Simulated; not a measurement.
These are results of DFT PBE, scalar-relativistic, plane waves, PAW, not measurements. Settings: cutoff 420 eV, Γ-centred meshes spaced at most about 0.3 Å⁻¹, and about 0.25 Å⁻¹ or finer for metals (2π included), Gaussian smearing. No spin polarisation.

Energies over the elements count from the elements' standard structures at the same level (F₂ as a molecule), with no fitted energy shifts.

These are static total energies at zero pressure. Only the structures computed here compete, so a lower one can exist.

A search for Y3F gave 4 distinct relaxed structures. Coordination counts Y atoms around F (those within 1.25 times the shortest such distance or 1.15 times the sum of covalent radii; a plus sign parts nearer from farther groups; the shortest distance is added where it is long for a bond). Cells relaxed within their symmetry can be saddle points.

Problem. Which structure of Y3F came out lowest?

Solution. The one with space group P4/mmm (No. 123), reached from: Cu3Pd type (P4/mmm). It has a = 5.614 Å, c = 3.480 Å, 27.4 Å³/atom, no gap on the mesh. Y on a site of symmetry mmm has 4 F at 3.30 Å, 6 Y at 3.30–3.48 Å and 4 Y at 3.97 Å; Y on a site of symmetry 4/mmm is surrounded by 10 Y at 3.30–3.48 Å and 4 F at 3.97 Å; around F lie 8 Y at 3.30 Å, 2 F at 3.48 Å and 4 Y at 3.97 Å. Its energy over the elements is −0.42 eV/atom. Whether it is stable depends on the other phases of the system, which aren't compared here. An observed structure of this formula, if there is one, may be missing.

```yaml
crystal:
  lattice:
    - [5.61441, 0.00000, 0.00000]
    - [0.00000, 5.61441, 0.00000]
    - [0.00000, 0.00000, 3.48006]
  atoms:
    - { symbol: Y, position: [0.00000, 0.50000, 0.50000] }
    - { symbol: Y, position: [0.50000, 0.00000, 0.50000] }
    - { symbol: Y, position: [0.50000, 0.50000, 0.00000] }
    - { symbol: F, position: [0.00000, 0.00000, 0.00000] }
```

Problem. How much higher is the Fm-3m structure with 28.2 Å³/atom and coordination F 8+6 from 3.3 Å (reached from: anti-BiF3 (D0_3) type (Fm-3m))?

Solution. 0.37 eV/atom. It has the BiF3 (D0_3) type. It has no gap on its mesh.

Problem. How much higher is the P6/mmm structure with 28.6 Å³/atom and coordination F 6 from 3.1 Å (reached from: random cell)?

Solution. 0.33 eV/atom. It has no gap on its mesh.

Some types were kept out of the candidates beforehand, so the set may lack a known form.
